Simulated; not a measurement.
Molecular dynamics on a 1×1×1 supercell (4 atoms) of Cd2TeSe (ordering on zincblende), relaxed with r2SCAN. Forces come from r2SCAN in a PAW code: Langevin thermostat and barostat (NPT), 1000 K, steps of 2 fs. Computed, non-magnetic; the trajectory is short and the cell small, so nothing here is a converged average. The structure comes from a prototype and may be hypothetical.

```yaml
crystal:
  lattice:
    - [2.2453169391, 1.2963343392, 7.330052548]
    - [-2.2453169391, 1.2963343392, 7.330052548]
    - [0.0, -2.5926686784, 7.3300525481]
  atoms:
    - { symbol: Se, position: [-0.0009298827, -0.0009298827, -0.0009298827] }
    - { symbol: Te, position: [0.5010622532, 0.5010622532, 0.5010622532] }
    - { symbol: Cd, position: [0.6301314976, 0.6301314976, 0.6301314976] }
    - { symbol: Cd, position: [0.1197361318, 0.1197361318, 0.1197361318] }
kpoints:
  mp_grid: { grid: [4, 4, 4] }
hamiltonian:
  xc: r2scan
scf:
  occupations: { method: fermi_dirac, width: 0.086 }
md:
  ensemble: npt_langevin
  temperature: 1000
  timestep: 2.0
  n_steps: 40
  initial_velocities: maxwell_boltzmann
  seed: 2897
```

Command: `dft run input.yaml --threads 4 --pin off --max-ram 3686MiB --backend cpu --events-out ev --progress --plain --runs-dir out`. It ended after 7.6 min on 4 threads of Intel(R) Xeon(R) Processor @ 2.50GHz (Skylake/Cascade Lake) (shared host); peak host memory 0.98 GiB.

```csv
step,t (fs),T (K),free energy F from step 0 (meV/atom),kinetic energy (meV/atom),pressure (GPa),volume (Å³/atom),largest force (eV/Å)
0,0,750,0.0,96.9,0.37,32.00,0.01
1,2,591,0.1,76.4,0.30,32.01,0.03
2,4,726,0.2,93.8,0.36,32.01,0.07
3,6,800,0.6,103.4,0.39,32.01,0.11
4,8,860,1.1,111.1,0.41,32.02,0.15
5,10,718,1.8,92.8,0.33,32.03,0.19
6,12,769,2.5,99.4,0.34,32.04,0.22
7,14,912,3.3,117.9,0.38,32.05,0.26
8,16,906,4.3,117.1,0.34,32.08,0.30
9,18,917,5.5,118.5,0.31,32.11,0.33
10,20,1049,7.0,135.5,0.33,32.14,0.37
11,22,1105,8.6,142.8,0.32,32.17,0.41
12,24,1138,10.3,147.0,0.32,32.18,0.46
13,26,1058,11.9,136.8,0.29,32.18,0.49
14,28,995,13.2,128.7,0.27,32.18,0.51
15,30,988,14.2,127.7,0.27,32.17,0.53
16,32,901,15.1,116.5,0.23,32.16,0.54
17,34,950,15.9,122.8,0.25,32.15,0.55
18,36,926,16.7,119.7,0.21,32.16,0.56
19,38,824,17.5,106.6,0.12,32.19,0.58
20,40,922,18.6,119.1,0.11,32.22,0.59
21,42,994,19.8,128.4,0.10,32.24,0.61
22,44,813,20.8,105.1,0.03,32.22,0.63
23,46,888,21.5,114.7,0.12,32.17,0.65
24,48,947,22.2,122.4,0.19,32.13,0.66
25,50,929,22.7,120.1,0.24,32.07,0.67
26,52,875,23.0,113.1,0.29,32.00,0.68
27,54,847,23.2,109.5,0.34,31.94,0.68
28,56,836,23.3,108.1,0.40,31.87,0.67
29,58,834,23.5,107.8,0.52,31.77,0.67
```

The temperature starts at 750 K, is lowest at step 1 (591 K, 2 fs) and ends at 834 K. The first value is 3/4 of the setting, since velocities are drawn without the motion of the centre of mass and T is counted over all atoms. The job's limit cut the run after 29 of 40 steps.

Positions (Å) and forces (eV/Å) at step 29:
```
cell (Å): 2.240 1.293 7.312; -2.240 1.293 7.312; 0.000 -2.586 7.312
Se  -0.253  -0.175  -0.071     0.014   0.174   0.280
Te   0.041   0.081  11.023     0.384  -0.519  -0.178
Cd  -0.287  -0.164  13.835     0.099  -0.059  -0.162
Cd   0.144  -0.022   2.562    -0.498   0.404   0.060
```
